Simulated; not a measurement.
Notes on MoCl₆

```
CELL_PARAMETERS angstrom
3.04743 5.27830 0.00000
-3.04743 5.27830 0.00000
-3.04743 1.75943 5.56626
ATOMIC_POSITIONS crystal
Mo 0.00000 0.00000 0.00000
Cl 0.37500 0.84000 0.24000
Cl 0.78500 0.13500 0.24000
Cl 0.08000 0.54500 0.24000
Cl 0.62500 0.16000 0.76000
Cl 0.21500 0.86500 0.76000
Cl 0.92000 0.45500 0.76000
```

The numbers come from plane-wave PAW DFT: PBE, spin-orbit coupling, 420 eV, 4×5×4 Γ-centred k points, fermi-dirac occupations (width 0.0351 eV). Nothing was relaxed.

The state carries no moments; the state need not be the lowest.

Electronic structure: The gap is 1.25 eV, indirect (the least direct gap found is 1.31 eV). A semilocal functional usually gives too small a gap.
Charges: Bader charges in e: Mo +2.16, Cl -0.36. In the mean Mo gives up most and Cl takes most.
Forces: The largest is on Cl4 (and as large on other atoms): 1.37 eV/Å, components (0.65, -1.09, 0.53). It makes 166° with the line to a nearest neighbour, Mo1 at 2.24 Å, pointing away from it.
Stress: The pressure is 6.5 GPa (compression positive), so with the atoms held at these fractions the cell would first expand; the forces are large, so a full relaxation may end otherwise. The principal stresses 5.1, 7.2, 7.2 GPa differ, so its shape would change too.
Formation energy: -0.75 eV an atom against the elements' usual phases (free molecules for gases, crystals otherwise, with no correction for O₂ or N₂), so it is bound against them; other compounds may still compete. Relaxing would lower it.

Origin: a known structure type with other elements, at an estimated volume, so it need not be a known compound. Caveats: the SCF threshold is loose for a stress.

The run behind this (7 atoms in its input) took 79 s of wall time on 4 threads (processor not recorded). The program was a development build.
